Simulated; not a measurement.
Run, Mg₂Sn

Input file of the program:

```yaml
crystal:
  lattice:
    - [0.0, 3.409456, 3.409456]
    - [3.409456, 0.0, 3.409456]
    - [3.409456, 3.409456, 0.0]
  atoms:
    - { symbol: Sn, position: [0.0, 0.0, 0.0] }
    - { symbol: Mg, position: [0.25, 0.25, 0.25] }
    - { symbol: Mg, position: [0.75, 0.75, 0.75] }
  symmetry: { tolerance: 0.0003 }
kpoints:
  mp_grid: { grid: [9, 9, 9], shift: [0, 0, 0] }
  band_path:
    path:
      - [0.0, 0.0, 0.0]
      - [0.5, 0.0, 0.5]
      - [0.625, 0.25, 0.625]
      - [0.375, 0.375, 0.75]
      - [0.0, 0.0, 0.0]
      - [0.5, 0.5, 0.5]
      - [0.5, 0.25, 0.75]
      - [0.5, 0.0, 0.5]
    npoints: 8
magnetization:
  spin_polarized: false
scf:
  occupations: { method: fermi_dirac }
  lower_state_search: "off"
  max_iter: 200
hamiltonian:
  pseudopotentials: { kind: paw }
  xc: r2scan
basis:
  ecutwfc: 500
  fft_grid_basis: typed
output:
  forces: true
  stress: true
  eigenvalues: true
  bader: true
  populations: true
  elf: true
  write_potential: true
  volumetric_format: npy
  dos:
    e_range: [-12, 8]
    de: 0.05
    projected: { site_lists: { Mg: [Mg], Sn: [Sn] } }
checkpoint:
  read: saved_state
```

The run starts from an earlier solution of this cell. 

Output (shortened):

```
Pseudopotentials: kind: paw
Pseudopotential: Sn, paw, valence charge 14, recommended cutoff 500 eV (meta_gga), Sn.paw
Pseudopotential: Mg, paw, valence charge 10, recommended cutoff 500 eV (meta_gga), Mg.paw
Functional definition: r2SCAN
  exchange = r2scan_x(k0 = k0, k1 = k1, a1 = a1)
  correlation = r2scan_c
Crystal: 3 atoms, lattice volume = 79.266 Å³
Basis set: ecut = 500 eV, 1989 PW (Γ), exchange–correlation on 144×144×144 points (64 copies of the dense FFT grid, shifted against one another)
Bands: 21, of which v1, the nominal top of the filled ones, is band 17 counted from 1 (16 counted from 0)
Symmetry: 48 space group operations
Space group: Fm-3m (ITA 225), of the structure as read, at distance tolerance 1.3e-3 Å
k-points: 35 of 729
Initial density: read from a saved state, or passed on in memory by an earlier SCF of this step, an earlier step, the calling program or the single point that the run made first
Functional: x = r2scan, c = r2scan; τ floored in thin density (d = 2e-4 eV/Å³)
Free energy (F): -9892.2313 eV
Harris-Foulkes:  -9892.2313 eV  (|F-HF|=5.02e-9)
Internal energy: -9892.2256 eV  (E = F + TS)
E sigma→0 (E₀):  -9892.2284 eV
Entropy (-TS):   -0.0057 eV (-1.913 meV/atom)
Fermi energy:    6.7967 eV
--- Per-component energies (eV) ---
  E_band       = -872.8449
  E_kinetic    = 337.3413
  E_local      = -4427.8851  (includes V_loc(G=0)·N_el)
  E_nonlocal   = 159.0492
  E_hartree    = 1842.2236
  E_xc         = -427.6598
  E_vxc        = -181.7762  (∫ρ·V_xc dr)
  E_paw        = -4754.6592  (= ΣΔE_a)
  E_vpaw       = -455.7946  (= ΣTr[D̂ρ^β])
  E_aug_tail   =  0.0000  (compensation charges beyond the density's cutoff)
  E_vtau       = 11.7691  (kinetic-family band-sum trace: ∫τ·v_τ [+ j·A + Jᵃ·Aᵃ] dr)
  E_ewald      = -2621.3185
  E_core_change = 0.6829  (= ΣΔE_core)
  E_smearing   = -0.0057  (= −TS)
--- Stress (GPa, compression-positive) ---
       -1.0906       0.0000       0.0000
        0.0000      -1.0906       0.0000
        0.0000       0.0000      -1.0906
  P = ⅓ Tr σ = -1.0906 GPa (-10.906 kbar)
--- Löwdin populations: 3 sites ---
  site symbol       q [e]
     0     Sn     16.3591
     1     Mg      8.6686
     2     Mg      8.6686
  spilling = 0.0089 (of n_electrons = 34.0000)
--- Bader charges: 3 sites ---
  site symbol  charge [e]  shift [e]
     0     Sn     -3.0152     0.0000
     1     Mg      1.5076     0.0000
     2     Mg      1.5076     0.0000
```

Origin: a known structure type with other elements, at an estimated volume, so it need not be a known compound.

The run behind this (3 atoms in its input) needed 34 s on one thread (processor not recorded). The program was a development build.
